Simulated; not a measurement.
Here is an unrelaxed guess for Si3C2.

```
Si C
1.0
     3.82134    0.00000    0.00000
    -1.91067    3.30938    0.00000
     0.00000    0.00000    6.04313
Si C
3 2
Direct
  0.66667 0.33333 0.35726
  0.33333 0.66667 0.64274
  0.00000 0.00000 0.00000
  0.66667 0.33333 0.76704
  0.33333 0.66667 0.23296
```

The calculation used DFT PBE, scalar-relativistic, plane waves, PAW. Settings: cutoff 420 eV, Γ-centred mesh 6×6×4 on the computed 5-atom cell, Gaussian smearing of 0.10 eV; no spin polarisation.

Formation energies are uncorrected and refer to the elements' standard structures at the same level.

Question: Estimate its pressure, forces and energy as it stands.

Answer: The pressure is -18.9 GPa (the mean over three directions, positive in compression), the largest force is 0.78 eV/Å, and the energy is +1.67 eV/atom against the elements. The shortest distance is 2.33 Å.

Question: How much does it gain on relaxing, and where does it end?

Answer: Relaxing gains about 1.1 eV/atom (the start's value is from the coarse mesh, so the gain is rough) in 27 ionic steps and ends at +0.58 eV/atom on the finer mesh. The symmetry stays P-3m1 (No. 164). The volume per atom shrinks by 12.6 %, from 15.3 to 13.4 Å³. The shortest distance goes from 2.33 Å (Si–C) to 1.79 Å (Si–C). The ratio c/a of the conventional cell changes by a factor of 1.64. Conventional cell: a = 3.099 Å, c = 8.027 Å. Si on a site of symmetry 3m is surrounded by 3 C at 1.79 Å, 1 C at 2.79 Å and 9 Si at 3.10–3.12 Å; Si on a site of symmetry -3m has 12 Si at 3.10–3.12 Å and 6 C at 3.22 Å; C has 3 Si at 1.79 Å, 1 Si at 2.79 Å, 9 C at 3.10–3.22 Å and 3 Si at 3.22 Å.

The last run used a 12×12×6 mesh (in the run's order of axes) for its 5-atom cell and Gaussian smearing of 0.10 eV. No dispersion correction is applied, so the spacing and binding between layers, chains or molecules are poorly described. The reference form of C is held partly by dispersion forces, which this level lacks. The relaxation can't lower the symmetry of the start. A structure relaxed within its symmetry needn't be a true minimum.

Wall-clock times with 5 atoms in the input, where recorded: PBE single point (3 runs), 2.9 to 12 s each; PBE cell relaxation (2 runs), 54 s to 2 min each. They ran on one thread of Arm Neoverse N1. Launch command: `dft run input.yaml --threads 1 --pin off --max-ram 2560MiB --backend cpu --events-out ev --progress --plain --runs-dir out`. Each time covers all that its run computed. The hosts were shared, and the program was a development build.
